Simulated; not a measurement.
## zincblende-structured PtTe

The computed numbers are results of r²SCAN, scalar-relativistic (collinear spin) in a plane-wave PAW code at 500 eV, Γ-centred 10×10×10 mesh, 0.05 eV Gaussian smearing; PAW files: the program's generated set soft_2.

```
Pt Te
1.0
     0.00000    2.98767    2.98767
     2.98767    0.00000    2.98767
     2.98767    2.98767    0.00000
Pt Te
1 1
Direct
  0.00000 0.00000 0.00000
  0.25000 0.25000 0.25000
```

The start was a prototype's sites filled with these elements. The Crystallography Open Database lists the compound in space groups R-3m, P63/mmc, so this is a trial structure.

Magnetic state: non-magnetic, site spin moments none.

The run above is the reference. The same cell was run again with other input settings; several of them aren't fit for production, so the rows show the settings' effect and aren't properties of the material.

| keys changed | outcome | ΔE (meV/atom) | P (GPa) | gap on the mesh (eV) | cell moment (μB) | largest force component (eV/Å) | SCF iterations | rough core-seconds | new warnings |
| --- | --- | --- | --- | --- | --- | --- | --- | --- | --- |
| none (reference) | converged | 0.0 | 0.0 | metal | 0.00 | 0.000 | – | – | – |
| scf.occupations.width: 0.05 → 0.3; kpoints.mp_grid.grid: [10, 10, 10] → [3, 3, 3] | converged | -31.4 | 0.1 | metal | 0.00 | 0.000 | 14 | 7 | – |
| basis.ecutrho_ratio: 4 → 6 | converged | 0.0 | 0.0 | metal | 0.00 | 0.000 | 18 | 50 | – |

ΔE is the energy with the smearing extrapolated to zero. It is left out where the change alters the Hamiltonian or the spin treatment. The varied runs start from atomic densities (corrected by the program's trained start where that serves), with the default search for lower states unless a row changes it.

(1) What happens with these changes: hamiltonian.xc: "r2scan" → "pbesol"; scf.mixing.preconditioner: "none"?

(2) What happens with these changes: hamiltonian.pseudopotentials: {"kind": "nc"}; basis.ecutwfc: 500 → "500 eV"?

Answers:

(1) outcome converged, P (GPa) -1.4, gap on the mesh (eV) metal, cell moment (μB) 0.00, largest force component (eV/Å) 0.000, SCF iterations 10, rough core-seconds 18.

(2) outcome converged, P (GPa) 0.6, gap on the mesh (eV) metal, cell moment (μB) 0.00, largest force component (eV/Å) 0.000, SCF iterations 20, rough core-seconds 70, new warnings cutoff below recommended.

Other pseudopotential files need their own cutoff; where it is too low, pressure and moments show the cutoff and not the files.

3 further runs (cut off, refused for memory, with changed atoms or starts, or in doubt) are left out.

Of the reference: Scalar-relativistic only: spin–orbit splittings of the heavy atoms' levels are missing.

Hardware used for the timed runs behind this: 2 threads of Arm Neoverse V1. The hosts were shared with other jobs. The program was a development build.
